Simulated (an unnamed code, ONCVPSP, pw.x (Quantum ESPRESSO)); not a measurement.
## silicon (Si): does the ONCV potential hold in the solid?

ONCVPSP 4.0.1.1 (patched build) input, shortened (lines: element, Z, core and valence counts, functional; n l f; lmax; l rc ep ncon nbas qcut; lloc lpopt rc5 dvloc0; l nproj debl; icmod fcfact rcfact), PBE, scalar-relativistic:

```
  Si 14.00    3    2        4      upf
    1    0    2.00
    2    0    2.00
    2    1    6.00
    3    0    2.00
    3    1    2.00
    2
    0    1.50    0.00    3    7    3.40
    1    1.70    0.00    4    8    4.00
    2    1.60    0.24    5    8    5.40
    4    5    1.25    2.00
    0    2    0.40
    1    2    0.50
    2    2    2.10
    0    0.00    0.00
```

Atomic tests: cutoffs needed: 13 Ha and 51 Ha (the cutoffs (Ha) at which the residual kinetic energy of the hardest occupied pseudo-wave falls to 1 and 0.1 mHa per electron); ghost test: no bound ghost flagged; GHOST(+) flagged for s at 84.5 eV; largest excitation error: +65 meV (all-electron minus pseudo) for 3s1 3p0, out of 4 test configurations.

Crystal test: fcc Si in pw.x 7.5, no spin, 15³ k-points, Fermi–Dirac smearing 0.01 Ry, cutoffs 120/480 Ry. The reference is all-electron LAPW (unnamed code) with the same functional, mesh and smearing; V0 and B0 come from Birch–Murnaghan fits to the pressures at five volumes. Errors are pseudo minus all-electron; Δ is the rms difference of the E(V) curves that follow from these fits, minima aligned, over ±6 % about the mean V0. Mesh and smearing are coarse, so the numbers serve the comparison and aren't converged zero-temperature values; the lattice is a test structure that the element need not adopt.

All-electron: a0 = 3.869 Å (V0 = 14.48 Å³/atom), B0 = 82.7 GPa.

Problem. How far does the potential miss the all-electron equation of state?

Solution. mean pressure error (GPa): +0.55; a0 (Å): 3.877; a0 error (%): +0.21; B0 error (%): +0.0; Δ (meV/atom): 1.7.

| V (Å³/atom) | P all-electron (GPa) | P pseudo (GPa) |
| --- | --- | --- |
| 13.704 | 5.12 | 5.78 |
| 14.064 | 2.56 | 3.17 |
| 14.425 | 0.32 | 0.87 |
| 14.786 | -1.65 | -1.16 |
| 15.146 | -3.38 | -2.94 |

Problem. At the middle volume, how do free energy and pressure move when the wave cutoff is lowered (ecutrho kept at four times it)?

Solution.

```tsv
cutoff (Ry)	shift of F (meV/atom)	shift of P (GPa)
54	+18.5	-0.09
72	+9.8	+0.08
96	+6.2	-0.05
```

Input at the middle volume:

```
&control
  calculation='scf', prefix='x', pseudo_dir='./', outdir='./tmp', tstress=.true., disk_io='none'
/
&system
  ibrav=0, nat=1, ntyp=1, ecutwfc=120, ecutrho=480, nbnd=9,
  occupations='smearing', smearing='fd', degauss=0.01
/
&electrons
  conv_thr=1e-09, mixing_beta=0.4, electron_maxstep=70
/
ATOMIC_SPECIES
Si 1.0 Si.UPF
CELL_PARAMETERS angstrom
  0.00000000 1.93209559 1.93209559
  1.93209559 0.00000000 1.93209559
  1.93209559 1.93209559 0.00000000
ATOMIC_POSITIONS crystal
Si 0.0000 0.0000 0.0000
K_POINTS automatic
15 15 15 0 0 0
```

```bash
pw.x < Si.scf.in > Si.scf.out
```

Lines of the output:

```
Message from routine setup:
     using ibrav=0 with symmetry is DISCOURAGED, use correct ibrav instead
     lattice parameter (alat)  =       5.1635  a.u.
     unit-cell volume          =      97.3447 (a.u.)^3
     number of electrons       =         4.00
     number of Kohn-Sham states=            9
     kinetic-energy cutoff     =     120.0000  Ry
     charge density cutoff     =     480.0000  Ry
     scf convergence threshold =      1.0E-09
     Exchange-correlation= PBE
     number of k points=   120  Fermi-Dirac smearing, width (Ry)=  0.0100
     iteration #  1     ecut=   120.00 Ry     beta= 0.40
     total energy              =      -7.84151089 Ry
     estimated scf accuracy    <       0.00379220 Ry
     iteration #  2     ecut=   120.00 Ry     beta= 0.40
     total energy              =      -7.84129222 Ry
     estimated scf accuracy    <       0.00120604 Ry
     iteration #  3     ecut=   120.00 Ry     beta= 0.40
     total energy              =      -7.84133248 Ry
     estimated scf accuracy    <       0.00000270 Ry
     iteration #  4     ecut=   120.00 Ry     beta= 0.40
     total energy              =      -7.84133443 Ry
     estimated scf accuracy    <       0.00000007 Ry
     iteration #  5     ecut=   120.00 Ry     beta= 0.40
     total energy              =      -7.84133448 Ry
     estimated scf accuracy    <          3.5E-09 Ry
     iteration #  6     ecut=   120.00 Ry     beta= 0.40
     the Fermi energy is    10.7980 ev
!    total energy              =      -7.84133449 Ry
     estimated scf accuracy    <          1.3E-10 Ry
     smearing contrib. (-TS)   =      -0.00201375 Ry
     The total energy is F=E-TS. E is the sum of the following terms:
     one-electron contribution =       4.62078987 Ry
     hartree contribution      =       0.03034363 Ry
     xc contribution           =      -2.44455573 Ry
     ewald contribution        =     -10.04589850 Ry
     convergence has been achieved in   6 iterations
          total   stress  (Ry/bohr**3)                   (kbar)     P=        8.66
     Message from routine punch:
     Nothing written, as per user request (disk_io='none')
```

The run at the middle volume (120 k-points, 6 iterations) took about 52 s on one core of a shared host (Neoverse-N1, 64 threads, 124 GiB, load 56).
